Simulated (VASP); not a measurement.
Crystal: ZrF3.

```
Zr F
1.0
     3.67554    0.00000    0.00000
     0.00000    3.67554    0.00000
     0.00000    0.00000    3.67554
Zr F
1 3
Direct
  0.00000 0.00000 0.00000
  0.00000 0.50000 0.50000
  0.50000 0.00000 0.50000
  0.50000 0.50000 0.00000
```

The cell was built by a generator and needn't be a form met in nature.

The cell isn't the ideal one: species swapped into the YPb3 type (Pm-3m, No. 221).

```yaml
Program: VASP 6.6.1
Task: relaxation of cell and atoms
Functional: PBE
Potentials_or_basis: VASP PAW PBE potentials, release 64 (Zr_sv, F)
Cutoff: 600 eV
k_mesh: 6 × 6 × 6
Occupations: gaussian, width 0.1 eV
Spin: no spin polarisation
```

At the start: pressure -21.2 GPa; volume 12.41 Å³/atom.

**Question.** Where does the relaxation end?

**Answer.** Over 3 steps the energy falls by 183.4 meV/atom and the volume is 10.12 Å³/atom (-18.4 %); space group Pm-3m (No. 221, to 0.05 Å).

The path:
```csv
step,energy change (eV),largest force (eV/Å),pressure (GPa),volume (Å³)
1,0.0000,0.0000,-21.24,49.65
2,-0.6901,0.0000,8.24,38.74
3,-0.7337,0.0000,0.06,40.49
```

Final structure:
```
CELL_PARAMETERS angstrom
3.43398 0.00000 0.00000
0.00000 3.43398 0.00000
0.00000 0.00000 3.43398
ATOMIC_POSITIONS crystal
Zr 0.00000 0.00000 0.00000
F 0.00000 0.50000 0.50000
F 0.50000 0.00000 0.50000
F 0.50000 0.50000 0.00000
```

Caveat: the volume moved by over 15 % at a fixed basis, so the end points are rough; an odd number of electrons without spin polarisation forces a metal; a magnetic or distorted state may lie lower.

The PBE cell relaxation behind this (4 atoms in its input) took 2.1 min on one MPI rank of AMD EPYC 7R13 (Zen 3). The command was `mpirun -np 1 vasp_std > vasp.out`. The host was shared with other jobs, which can slow a run.
